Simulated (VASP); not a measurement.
# Na: on-the-fly training of a machine-learned force field

Na, Pnma (no. 62), 16 atoms in the cell. PBE, machine-learned force field (on-the-fly training); PAW potentials Na (PBE set).

Atoms in the training cell: 16; Temperature the field is meant for (K): 240; Ensemble of the training: NVT, Langevin, temperature ramp.

## Input

INCAR:
```
SYSTEM = Na
PREC     = Normal         ! precision mode
ENCUT    = 200            ! plane-wave cutoff, eV
EDIFF    = 1E-6           ! SCF threshold, eV
ISMEAR   = 1              ! smearing method
SIGMA    = 0.25           ! smearing width, eV
ALGO     = Normal         ! electronic algorithm
LREAL    = Auto         
LASPH    = .TRUE.         ! aspherical terms in the spheres
NELM     = 80             ! most SCF steps
NELMIN   = 4            
LWAVE    = .FALSE.        ! write WAVECAR
LCHARG   = .FALSE.        ! write CHGCAR
GGA      = PE             ! functional
KPAR     = 4            
IBRION   = 0              ! ionic algorithm
NSW      = 3000           ! ionic steps
POTIM    = 2              ! step
TEBEG    = 120          
TEEND    = 310          
ISYM     = 0            
MDALGO   = 3            
LANGEVIN_GAMMA= 10           
ISIF     = 2              ! what is computed and relaxed
RANDOM_SEED= 577656 0 0   
ML_LMLFF = .TRUE.       
ML_MODE  = train        
NWRITE   = 0            
ML_MCONF = 600          
ML_MB    = 1200          
```

KPOINTS:
```
k-points
0
Gamma
  4 3 3
```

POSCAR:
```
Na
1.0
    8.097230000000      0.000000000000      0.000000000000
    0.000000000000      9.057496000000      0.000000000000
    0.000000000000      0.000000000000      8.682314000000
Na
16
Direct
    0.473054735112      0.366226985942      0.664429672149
    0.482112474586      0.882525566884      0.666904137054
    0.974901915726      0.369801342300      0.839028282598
    0.991110646590      0.876806915129      0.825330958811
    0.513902310959      0.135599082278      0.335256039414
    0.508167982278      0.624445567343      0.325815410471
    0.016340012084      0.121767279898      0.161216576542
    0.025103502051      0.624582096606      0.162072676289
    0.346964392300      0.380497249839      0.068401722525
    0.342026644802      0.868503188810      0.078559393486
    0.834374482615      0.375137060358      0.419982186794
    0.841673875092      0.868058170789      0.417506087062
    0.647984316764      0.116022626477      0.921797404305
    0.647850781941      0.632752447925      0.925196050727
    0.141267295332      0.126802676166      0.572142476963
    0.156315952065      0.625289033476      0.566014756906
```

Commands:
```
cat potpaw_PBE.64/Na/POTCAR > POTCAR
# POSCAR: the crystal's sites, moved at random by about 0.06 A along each axis
mpirun -np 4 vasp_std > vasp.out
cp ML_ABN ../ML_AB.train
```

## Result

- MD steps with a DFT calculation: 165
- MD steps: 3000
- Force error on the training data while learning (meV/Å): 5.8
- Energy error on the training data while learning (meV/atom): 0.387
- Last threshold of the force error (eV/Å): 0.0044

Errors on the training data as learning went on:

| MD step | Energy (meV/atom) | Forces (meV/Å) | Stress (kbar) |
|---|---|---|---|
| 1 | 0.542 | 1.8 | 8.43 |
| 85 | 0.038 | 3.5 | 0.03 |
| 213 | 0.107 | 4.3 | 0.05 |
| 338 | 0.108 | 5.0 | 0.08 |
| 506 | 0.145 | 5.0 | 0.13 |
| 805 | 0.256 | 5.4 | 0.16 |
| 1000 | 0.298 | 5.9 | 0.18 |
| 1202 | 0.315 | 6.2 | 0.19 |
| 1382 | 0.343 | 6.2 | 0.20 |
| 1620 | 0.356 | 6.1 | 0.23 |
| 1974 | 0.371 | 6.1 | 0.24 |
| 2306 | 0.366 | 6.1 | 0.27 |
| 3000 | 0.387 | 5.8 | 0.29 |

DFT calculations in each fifth of the run: 55, 38, 37, 28, 7.

ML_LOGFILE:
```
ML_LOGFILE 0.2.5

* MEMORY INFORMATION ********************

Estimated memory consumption for ML force field generation (MB):

Persistent allocations for force field  :    110.7
|
|-- CMAT for basis  :     13.1
|-- SINV for basis  :      6.6
|-- FMAT for basis  :     84.5
|-- DESC for basis  :      0.8
|-- DESC product matrix  :      3.3

Persistent allocations for ab initio data     :      1.0
|
|-- Ab initio data  :      0.9
|-- Ab initio data (new)  :      0.0

Temporary allocations for sparsification  :     87.9
|
|-- SVD matrices  :     87.8

Other temporary allocations  :     20.4
|
|-- Descriptors  :      6.6
|-- Regression  :     10.3
|-- Prediction  :      3.6

Total memory consumption  :    223.3

********************

* MACHINE LEARNING SETTINGS ********************

General settings
------------------------------------------------------------
Machine learning operation mode in strings (supertag)  :         train (I) ML_MODE
Machine learning operation mode  :             0     ML_ISTART
Machine learning force field type  :        kernel     ML_TYPE
Controls the verbosity of the output at each MD step when machine learning is used  :             1     ML_OUTPUT_MODE
[... 400 lines left out ...]

Program part                                         system clock (sec)       cpu time (sec)
---------------------------------------------------|--------------------|-------------------
Setup (file I/O, parameters,...)                   |              0.156 |              0.151
Descriptor and design matrix                       |              5.872 |              5.324
Sparsification of configurations                   |              1.714 |              1.582
Regression                                         |              1.260 |              1.131
Prediction                                         |             14.278 |             12.413
---------------------------------------------------|--------------------|-------------------
TOTAL                                              |             23.280 |             20.601

********************
```

Limits: These errors are on the data that the field was fitted to, not on fresh structures.

VASP 6.6.1 took 847 s on 4 cores (AMD EPYC 7R13 (Zen 3)), a shared host.
